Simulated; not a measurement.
Q: Write an input for a single-point calculation of NdZn3 with PBEsol (scalar-relativistic), a cutoff of 420 eV (density cutoff 4 times that), a Γ-centred 8×8×8 mesh and Gaussian smearing of 0.05 eV, with collinear spin, starting moments 3.00, 0.00, 0.00, 0.00 μB on the atoms in order. Forces, stress and eigenvalues are wanted, and also Löwdin populations. The structure:
```
CELL_PARAMETERS angstrom
4.2073943815 0.0000000000 0.0000000000
0.0000000000 4.2073943815 0.0000000000
0.0000000000 0.0000000000 4.2073943815
ATOMIC_POSITIONS crystal
Nd 0.0000000000 0.0000000000 0.0000000000
Zn 0.0000000000 0.5000000000 0.5000000000
Zn 0.5000000000 0.5000000000 0.0000000000
Zn 0.5000000000 0.0000000000 0.5000000000
```

A: 
```yaml
crystal:
  lattice:
    - [4.2073943815, 0.0, 0.0]
    - [0.0, 4.2073943815, 0.0]
    - [0.0, 0.0, 4.2073943815]
  atoms:
    - { symbol: Nd, position: [0.0, 0.0, 0.0], spin: 3.0 }
    - { symbol: Zn, position: [0.0, 0.5, 0.5] }
    - { symbol: Zn, position: [0.5, 0.5, 0.0] }
    - { symbol: Zn, position: [0.5, 0.0, 0.5] }
basis:
  ecutwfc: 420
  ecutrho_ratio: 4
kpoints:
  mp_grid: { grid: [8, 8, 8] }
hamiltonian:
  xc: pbesol
scf:
  occupations: { method: gaussian, width: 0.05 }
output:
  forces: true
  stress: true
  eigenvalues: true
  populations: true
magnetization:
  spin_polarized: true
```

Run as written, it has 50 valence electrons, 1419 plane waves at Γ, 48 symmetry operations and 35 irreducible k-points; it took 19 SCF iterations in all. 

The cell came from substitution into a structure type; whether the compound takes it is for experiment to say.

Cost: the PBEsol single point behind this (4 atoms in its input) took 20 s of wall time on 4 threads (processor not recorded). The program was a development build.
